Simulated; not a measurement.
Method: DFT PBE, scalar-relativistic, plane waves, PAW. All cells share a 420 eV cutoff and Γ-centred k meshes spaced at most about 0.3 Å⁻¹ (about 0.25 or finer for metals, 2π included). No spin polarisation.

Temperature and zero-point effects are left out.

Problem. Order these relaxed structures of Ca2Ge2N by energy, lowest first, with the energy over the lowest of them.
A.

Space group Cmmm (No. 65). a = 4.133 Å, b = 12.008 Å, c = 4.189 Å, α = 90.00°, β = 90.00°, γ = 90.00°
| atom | site | symmetry | x | y | z |
| --- | --- | --- | --- | --- | --- |
| Ca | 4i | m2m | 0.0000 | 0.6314 | 0.0000 |
| Ge | 4j | m2m | 0.0000 | 0.8300 | 0.5000 |
| N | 2d | mmm | 0.0000 | 0.0000 | 0.5000 |

B.

Space group P-3m1 (No. 164). a = 4.085 Å, b = 4.085 Å, c = 8.302 Å, α = 90.00°, β = 90.00°, γ = 120.00°
```tsv
atom	site	symmetry	x	y	z
Ca	2d	3m.	0.3333	0.6667	0.6920
Ge	2d	3m.	0.3333	0.6667	0.0749
N	1a	-3m.	0.0000	0.0000	0.0000
```

C.

Space group I4/mmm (No. 139). a = 3.469 Å, b = 3.469 Å, c = 16.638 Å, α = 90.00°, β = 90.00°, γ = 90.00°
| atom | site | symmetry | x | y | z |
| --- | --- | --- | --- | --- | --- |
| Ca | 4e | 4mm | 0.5000 | 0.5000 | 0.0818 |
| Ge | 4d | -4m2 | 0.0000 | 0.5000 | 0.2500 |
| N | 2a | 4/mmm | 0.0000 | 0.0000 | 0.0000 |

Solution. C (0 meV/atom), A (47 meV/atom), B (430 meV/atom). Counting Ge or N atoms around Ca (for each partner element, those within 1.25 times its shortest distance or 1.15 times the sum of covalent radii, where it is the nearest in units of that sum or under 1.3): C has Ca 8; A has Ca 6; B has Ca 4. C holds Ge–Ge nets (shortest 2.45 Å) (bonds between like non-metal atoms; other contacts aren't counted). All come from invented guesses. The lowest form computed isn't among them: it has space group P-3m1 (No. 164), 20.7 Å³/atom and lies 0.50 eV/atom below the best shown.

A magnetic state wasn't ruled out in cells without spin, among them I4/mmm, Cmmm, P-3m1. Cells relaxed within their symmetry can be saddle points. Some types were kept out of the candidates beforehand, so the set may lack a known form.
